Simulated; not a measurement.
TmP (CsCl-type structure)

Level of theory: DFT, PBE+U (U_eff = 6 eV on Tm 4f), scalar-relativistic, collinear spin; plane waves to 420 eV with PAW datasets, Γ-centred 8×8×4 mesh, 0.05 eV Gaussian smearing; PAW files: the program's generated set soft_2.

```yaml
crystal:
  lattice:
    - [3.51941, 0.00000, 0.00000]
    - [0.00000, 3.51941, 0.00000]
    - [0.00000, 0.00000, 7.03882]
  atoms:
    - { symbol: Tm, position: [0.00000, 0.00000, 0.00000] }
    - { symbol: P, position: [0.50000, 0.50000, 0.25000] }
    - { symbol: Tm, position: [0.00000, 0.00000, 0.50000] }
    - { symbol: P, position: [0.50000, 0.50000, 0.75000] }
```

This is a trial structure: such lanthanide and actinide compounds mostly take the rock-salt structure.

Magnetic state: antiferromagnetic, site spin moments Tm 1.04, -1.04 μB.

Problem. Which orbitals carry the states at the Fermi level, and how many states are there?

Solution. Within 0.1 eV of it: P 3p 68 %, Tm 5d 17 %, Tm 4f 10 % (shares among the projected shells; no valence p shell of Tm is among them). The density of states at the Fermi level is about 4.3 states/eV per cell, averaged over 0.3 eV.

Density of states (tetrahedra, averaged over 0.3 eV; states/eV per cell of 4 atoms; energy in eV from the Fermi level):

| E (eV) | DOS |
| --- | --- |
| -4.90 | 0.0 |
| -4.60 | 0.2 |
| -4.30 | 0.6 |
| -4.00 | 0.9 |
| -3.70 | 1.6 |
| -3.40 | 2.9 |
| -3.10 | 6.9 |
| -2.80 | 6.9 |
| -2.50 | 3.8 |
| -2.20 | 4.2 |
| -1.90 | 20.1 |
| -1.60 | 23.0 |
| -1.30 | 17.7 |
| -1.00 | 17.5 |
| -0.70 | 6.9 |
| -0.40 | 3.0 |
| -0.10 | 4.2 |
| 0.20 | 3.3 |
| 0.50 | 1.9 |
| 0.80 | 1.0 |
| 1.10 | 0.3 |
| 1.40 | 0.7 |
| 1.70 | 1.1 |
| 2.00 | 1.6 |
| 2.30 | 3.1 |
| 2.60 | 3.5 |
| 2.90 | 2.1 |
| 3.20 | 1.2 |
| 3.50 | 0.8 |
| 3.80 | 1.6 |
| 4.10 | 4.7 |

With a Hubbard U or exact exchange the result depends on the state in which the open shell ends, and a lower one can't be excluded. These numbers lack spin–orbit coupling. The order of the orbitals lowers the symmetry: the run keeps 8 of the 16 point operations that the cell and its moments have. Site moments are of spin, integrated over atomic spheres. In Pr and Tm monopnictides the crystal field often leaves a singlet without magnetic order, which this picture can't give. The run holds 0.9 f electrons more on Tm than the trivalent ion has, so it is divalent here. In such compounds it is trivalent as a rule, so this state is likely an artefact, and the extra f charge swells the ion.

The state of the open shells isn't shown to be the lowest, and forces and pressures are less sure for it.

Timing: the run behind this (4 atoms in its input, 2 SCF iterations) took 60 s of wall time on 2 threads of Arm Neoverse V2, with a peak memory of 1.4 GiB. The command was `dft run input.yaml --threads 2 --pin off --max-ram 2662MiB --backend cpu --events-out ev --progress --plain --runs-dir out`. The host was shared, so the time is rough. The program was a development build.
